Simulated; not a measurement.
Method: DFT PBE, scalar-relativistic, plane waves, PAW. Cutoff 420 eV, Γ-centred meshes of about 0.25 Å⁻¹ or finer for metals and 0.3 Å⁻¹ for insulators (2π included), Gaussian smearing. No spin polarisation.

A search over trial structures of Ge₆Pd gave this relaxed cell.

```
Ge Pd
1.0
     4.18786    0.00000    0.00000
    -2.09393    3.62679    0.00000
     0.00000    0.00000   10.60784
Ge Pd
6 1
Cartesian
  0.0000 2.4179 0.7254
  0.0000 2.4179 3.2582
  0.0000 0.0000 4.0492
  0.0000 0.0000 6.5586
  2.0939 1.2089 9.8825
  2.0939 1.2089 7.3496
  0.0000 0.0000 0.0000
```

Q: Is this structure dynamically stable?

A: As far as tested, yes. The phonons on a 2×2×1 q mesh of the computed 7-atom cell show no imaginary mode. (Phonon run: 12×12×4 k mesh, Gaussian smearing of 0.10 eV.) After random moves of the atoms it relaxes back. The optical modes at Γ run from 37 to 252 cm⁻¹. Around Ge on its first site lie 3 Pd at 2.52 Å, 1 Ge at 2.53 Å and 3 Ge at 2.82 Å; Ge on its second site has 4 Ge at 2.53–2.54 Å; around Ge on its third site lie 4 Ge at 2.51–2.54 Å; around Pd lie 6 Ge at 2.52 Å.

Phonons of metals hang on the k mesh and the smearing.

Wall times, where recorded: PBE cell relaxation (7 atoms), 1.9 min on one thread; PBE phonon run, 12 min on 3 threads. They ran on Intel Xeon 6975P-C (Granite Rapids). Each time covers all that its run computed. The hosts were shared, so the times are rough. The program was a development build.
